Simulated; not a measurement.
input.yaml

```yaml
crystal:
  lattice:
    - [4.844604538, 0.0, 0.0]
    - [0.0, 4.844604538, 0.0]
    - [0.0, 0.0, 4.844604538]
  atoms:
    - { symbol: Rh, position: [1.0, 0.0, 0.0] }
    - { symbol: Rh, position: [0.5, 0.5, 0.5] }
    - { symbol: Rh, position: [0.25, 1.0, 0.5] }
    - { symbol: Rh, position: [0.75, 0.0, 0.5] }
    - { symbol: Rh, position: [0.5, 0.25, 0.0] }
    - { symbol: Rh, position: [0.5, 0.75, 0.0] }
    - { symbol: Rh, position: [1.0, 0.5, 0.25] }
    - { symbol: Rh, position: [1.0, 0.5, 0.75] }
hamiltonian:
  xc: r2scan
  pseudopotentials:
    kind: paw
    paw:
      Rh: "pseudopotentials/Rh.paw"
basis:
  ecutwfc: 500
  fft_grid_basis: typed
kpoints:
  mp_grid: { grid: [7, 7, 7], shift: [0, 0, 0] }
magnetization:
  spin_polarized: false
scf:
  occupations: { method: fermi_dirac, width: 0.1 }
```

and its output:

```
Engine: dft, x86_64-unknown-linux-gnu
Pseudopotentials: kind: paw
Pseudopotential: Rh, paw, valence charge 17, recommended cutoff 500 eV (meta_gga) 
Functional definition: r2SCAN
  parameter k0 = 0.174
  parameter k1 = 0.065
  parameter a1 = 4.9479
  exchange = r2scan_x(k0 = k0, k1 = k1, a1 = a1)
  correlation = r2scan_c
Crystal: 8 atoms, lattice volume = 113.704 Å³
Basis set: ecut = 500 eV, 2945 PW (Γ), exchange–correlation on 144×144×144 points (64 copies of the dense FFT grid, shifted against one another)
Bands: 82, of which v1, the nominal top of the filled ones, is band 68 counted from 1 (67 counted from 0)
Symmetry: 48 space group operations
Space group: Pm-3n (ITA 223), of the structure as read, at distance tolerance 4.8e-5 Å
k-points: 20 of 343
Non-local potential: Rh, projectors of the file, l = 0: 3, l = 1: 2, l = 2: 2, l = 3: 1
PAW form: soft (Blöchl's): semilocal exchange-correlation on the pseudo side does not see the compensation charge
PAW frozen core: Rh, regenerated for the run's functional (the file was generated under x = pbe(κ = 0.804, μ = 0.2195149727645171), c = pbe(β = 0.06672455060314922))
PAW one-centre angular grid: Rh, 590 points (default); XC on 160 Gauss nodes
Initial density: superposition of atomic densities (neutral atoms: chi_scale 0, normalization atom), corrected by the library's trained network
Initial wavefunctions: pseudopotential atomic-orbital guess
Functional: x = r2scan, c = r2scan; τ floored in thin density (d = 2e-4 eV/Å³)
SCF iter   1: F=—  HF=-51319.869616 eV  |F-HF|=—  |Δ(HF+E_count)|=         —  Δρ=1.65e-2  dr2=1.06e-1  dr2_τ=5.33e-2  ethr=1.77e-3  ⟨swp⟩=5.3  Hψ=5405  notcnv=0  defer=38
SCF iter   2: F=—  HF=-51319.913100 eV  |F-HF|=—  |Δ(HF+E_count)|=   4.35e-2  Δρ=8.90e-3  dr2=5.39e-2  dr2_τ=6.25e-3  ethr=7.82e-5  ⟨swp⟩=2.5  Hψ=2412  notcnv=0  defer=40
SCF iter   3: F=—  HF=-51319.917054 eV  |F-HF|=—  |Δ(HF+E_count)|=   3.95e-3  Δρ=7.33e-3  dr2=8.51e-2  dr2_τ=7.57e-3  ethr=3.96e-5  ⟨swp⟩=2.5  Hψ=2407  notcnv=0  defer=40
SCF iter   4: F=—  HF=-51319.912495 eV  |F-HF|=—  |Δ(HF+E_count)|=   4.56e-3  Δρ=1.53e-3  dr2=8.88e-4  dr2_τ=1.43e-4  ethr=3.96e-5  ⟨swp⟩=1.0  Hψ=1595  notcnv=0  defer=40
SCF iter   5: F=—  HF=-51319.912953 eV  |F-HF|=—  |Δ(HF+E_count)|=   4.58e-4  Δρ=4.08e-4  dr2=2.08e-4  dr2_τ=1.30e-5  ethr=6.53e-7  ⟨swp⟩=2.4  Hψ=2696  notcnv=0  defer=40
SCF iter   6: F=—  HF=-51319.912994 eV  |F-HF|=—  |Δ(HF+E_count)|=   4.11e-5  Δρ=1.84e-4  dr2=2.60e-5  dr2_τ=1.44e-6  ethr=1.53e-7  ⟨swp⟩=1.9  Hψ=2249  notcnv=0  defer=40
SCF iter   7: F=—  HF=-51319.913020 eV  |F-HF|=—  |Δ(HF+E_count)|=   2.59e-5  Δρ=4.83e-5  dr2=3.53e-6  dr2_τ=2.52e-7  ethr=1.91e-8  ⟨swp⟩=2.0  Hψ=2587  notcnv=0  defer=40
SCF iter   8: F=-51319.913021 eV  HF=-51319.913021 eV  |F-HF|=6.09e-9  |Δ(HF+E_count)|=   4.06e-7  Δρ=1.10e-5  dr2=9.46e-8  dr2_τ=3.06e-9  ethr=7.35e-11  ⟨swp⟩=2.0  Hψ=4292  notcnv=0
SCF 1 converged in 8 iterations: F = -51319.913021 eV  dr2 = 9.46e-8
SCF converged after 8 iterations
Free energy (F): -51319.913021 eV
Harris-Foulkes:  -51319.913021 eV  (|F-HF|=6.09e-9)
Internal energy: -51319.407547 eV  (E = F + TS)
E sigma→0 (E₀):  -51319.660284 eV
Entropy (-TS):   -0.505473 eV (-63.184 meV/atom)
Fermi energy:    21.308015 eV
--- Per-component energies (eV) ---
  E_band       = -921.476792
  E_kinetic    = 4585.055412
  E_local      = -12945.791276  (includes V_loc(G=0)·N_el)
  E_nonlocal   = 2850.994343
  E_hartree    = 4564.893987
  E_xc         = -1731.392978
  E_vxc        = -2508.364043  (∫ρ·V_xc dr)
  E_paw        = -28837.075186  (= ΣΔE_a)
  E_vpaw       = -2202.917988  (= ΣTr[D̂ρ^β])
  E_aug_tail   = 0.005078  (compensation charges beyond the density's cutoff)
  E_vtau       = 169.739657  (kinetic-family band-sum trace: ∫τ·v_τ [+ j·A + Jᵃ·Aᵃ] dr)
  E_ewald      = -19803.137252
  E_core_change = -2.959675  (= ΣΔE_core)
  E_smearing   = -0.505473  (= −TS)
  E_closure    = -0.000000  (closes the sum)
  Σ components = -51319.913021   (vs F -51319.913021, Δ=0.00e0)
```

The run behind this (8 atoms in its input) took 21 s of wall time on 2 threads (processor not recorded). The program was a development build.
